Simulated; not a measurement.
LaAs as a honeycomb monolayer, relaxed with r2SCAN. The sheet's in-plane cell has a = 4.947 Å, b = 4.947 Å (γ = 120.0°), and its outermost atoms lie 0.00 Å apart along the normal. La is surrounded by 3 As at 2.86 Å; As is surrounded by 3 La at 2.86 Å.

```
CELL_PARAMETERS angstrom
4.94710 0.00000 0.00000
-2.47355 4.28432 0.00000
0.00000 0.00000 24.60000
ATOMIC_POSITIONS crystal
La 0.33333 0.66667 0.33329
As 0.66667 0.33333 0.33338
```
Periodic in the plane only; c spans the vacuum.

4 runs of the program on this cell differ in the functional (and in the settings that go with it). Levels are in eV from each run's valence top; v1 is the last filled band, c1 the first empty one.

Run A, mean stress -0.1 N/m (compression positive):
```tsv
point	v5	v3	v1	c1	c2	c3
Γ	-17.62	-1.51	-0.33	1.96	3.47	3.47
M	-17.67	-1.40	-0.13	2.77	3.08	3.09
K	-17.72	-1.24	0.00	2.19	2.35	3.03
```

Run B, mean stress -0.1 N/m (compression positive):
```tsv
point	v5	v3	v1	c1	c2	c3
Γ	-17.68	-1.53	-0.33	2.66	4.20	4.20
M	-17.73	-1.42	-0.12	3.49	3.79	3.82
K	-17.78	-1.24	0.00	2.88	3.06	3.77
```

Run C, mean stress -1.1 N/m (compression positive):
```tsv
point	v5	v3	v1	c1	c2	c3
Γ	-16.20	-1.35	-0.41	1.15	1.99	2.03
M	-16.24	-1.31	-0.13	1.80	1.94	2.01
K	-16.29	-1.19	0.00	1.54	1.59	2.01
```

Run D, mean stress 0.0 N/m (compression positive):
```tsv
point	v5	v3	v1	c1	c2	c3
Γ	-16.86	-1.43	-0.45	1.62	2.51	2.59
M	-16.90	-1.32	-0.16	2.23	2.47	2.56
K	-16.95	-1.21	0.00	1.83	1.96	2.58
```

Question: Match the runs to LDA, r2SCAN, HSE06, PBE0.

Answer: A is HSE06, B is PBE0, C is LDA, D is r2SCAN. In order of the gap: LDA 1.15, r2SCAN 1.62, HSE06 1.96, PBE0 2.66 eV.

The cell comes from a prototype generator: it can be a known phase or a hypothetical one. Spin polarisation is off.

Spin-orbit coupling is left out.

The program warns that its thresholds are loose for a hybrid's stress.
